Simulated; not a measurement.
Level of theory: DFT PBE, scalar-relativistic, plane waves, PAW. All cells share a 420 eV cutoff and Γ-centred k meshes spaced at most about 0.3 Å⁻¹ (about 0.25 or finer for metals, 2π included). No spin polarisation.

Temperature and zero-point effects are left out.

Two forms of GaB3Sb4 were relaxed alike.

1. Space group P-4m2 (No. 115), tetragonal, a = 3.866 Å, c = 11.166 Å. Around Ga lie 4 Sb at 2.58 Å; around B on a site of symmetry -4m2 lie 4 Sb at 2.32 Å; B on a site of symmetry 2mm is surrounded by 4 Sb at 2.32 Å; Sb on its first site has 4 B at 2.32 Å; around Sb on its second site lie 2 B at 2.32 Å and 2 Ga at 2.58 Å.

2. Space group Amm2 (No. 38), orthorhombic, a = 3.877 Å, b = 7.823 Å, c = 11.099 Å. Ga has 4 Sb at 2.52–2.54 Å; B on a site of symmetry m has 4 Sb at 2.28–2.42 Å; B on a site of symmetry mm2 is surrounded by 4 Sb at 2.33–2.39 Å; Sb on a site of symmetry m is surrounded by 3 B at 2.33–2.34 Å and 1 Ga at 2.54 Å; around Sb on a site of symmetry mm2 lie 4 B at 2.39–2.42 Å; 1 more site not described.

**Question.** Which is lower in energy, and by how much?

**Answer.** Cell 1 is lower, by 43 meV/atom. Cell 1 has Ga and B ordered on zinc blende sites, space group P-4m2 (No. 115), 20.9 Å³/atom and no gap on its mesh; cell 2 has Ga and B ordered on zinc blende sites, space group Amm2 (No. 38), 21.0 Å³/atom and no gap. Even the lower one lies +0.34 eV/atom against the reference forms of the elements (uncorrected), so neither is stable at this level. Both come from invented guesses. The lowest form computed isn't among them: it has Ga and B ordered on zinc blende sites, space group I-42m (No. 121), 20.8 Å³/atom and lies 5 meV/atom below the best shown.

These runs have no spin–orbit coupling, which can matter for Sb. Cells relaxed within their symmetry can be saddle points. Some structure types and database cells were kept out of the candidates from the start, so a known form may be missing.
